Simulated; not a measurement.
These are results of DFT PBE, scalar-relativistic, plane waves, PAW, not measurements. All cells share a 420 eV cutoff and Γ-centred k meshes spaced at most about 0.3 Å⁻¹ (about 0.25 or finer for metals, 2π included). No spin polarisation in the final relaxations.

All energies are static (0 K, no zero-point motion). All come from trial cells, and lower structures may exist.

Question: Which of these relaxed structures of BaZrO2 is the lowest in energy?
A. Space group R-3m (No. 166), trigonal, a = 3.918 Å, c = 20.408 Å. Ba has 6 O at 2.68 Å, 6 Ba at 3.92 Å and 6 Zr at 4.08 Å; around Zr lie 2 O at 1.97 Å, 6 Zr at 3.92 Å and 6 Ba at 4.08 Å; O is surrounded by 1 Zr at 1.97 Å and 3 Ba at 2.68 Å.
B. Space group P-3m1 (No. 164), trigonal, a = 3.338 Å, c = 6.623 Å. Around Ba lie 6 O at 2.86 Å, 2 Zr at 3.31 Å and 6 Ba at 3.34 Å; Zr has 6 O at 2.27 Å and 2 Ba at 3.31 Å; around O lie 3 Zr at 2.27 Å and 3 Ba at 2.86 Å.
C. Space group Cmmm (No. 65), orthorhombic, a = 7.003 Å, b = 7.733 Å, c = 3.288 Å. Around Ba lie 2 O at 2.56 Å, 2 Ba at 3.29 Å, 4 O at 3.74 Å, 4 Zr at 3.87 Å, 4 O at 4.16 Å and 4 Zr at 4.20 Å; around Zr lie 4 O at 2.10 Å, 2 Zr at 3.29 Å, 4 Ba at 3.87 Å and 4 Ba at 4.20 Å; O is surrounded by 2 Zr at 2.10 Å, 1 Ba at 2.56 Å and 1 O at 2.62 Å.
D. Space group P4/mmm (No. 123), tetragonal, a = 4.255 Å, c = 3.948 Å. Ba has 8 O at 2.90 Å and 8 Zr at 3.60 Å; around Zr lie 4 O at 2.13 Å and 8 Ba at 3.60 Å; O has 2 Zr at 2.13 Å and 4 Ba at 2.90 Å.

Answer: D. It has space group P4/mmm (No. 123); the next, A, with space group R-3m (No. 166), lies 0.35 eV/atom higher. Counting O atoms around Ba and Zr (those within 1.25 times the shortest such distance or 1.15 times the sum of covalent radii, 1.27 where that leaves under three), the lowest has Ba 8, Zr 4 and the next has Ba 6, Zr 2.

With atoms moved at random, P4/mmm came back. Other cells relaxed within their symmetry can be saddle points. Some types were kept out of the candidates beforehand, so the set may lack a known form.

Timing: 4 of the runs behind this (PBE cell relaxation; inputs of 4 atoms) took 1.7 to 3.2 min of wall time each, on one thread of Arm Neoverse V1. Launch command: `dft run input.yaml --threads 1 --pin off --max-ram 2560MiB --backend cpu --events-out ev --progress --plain --runs-dir out`. The hosts were shared, and the program was a development build.
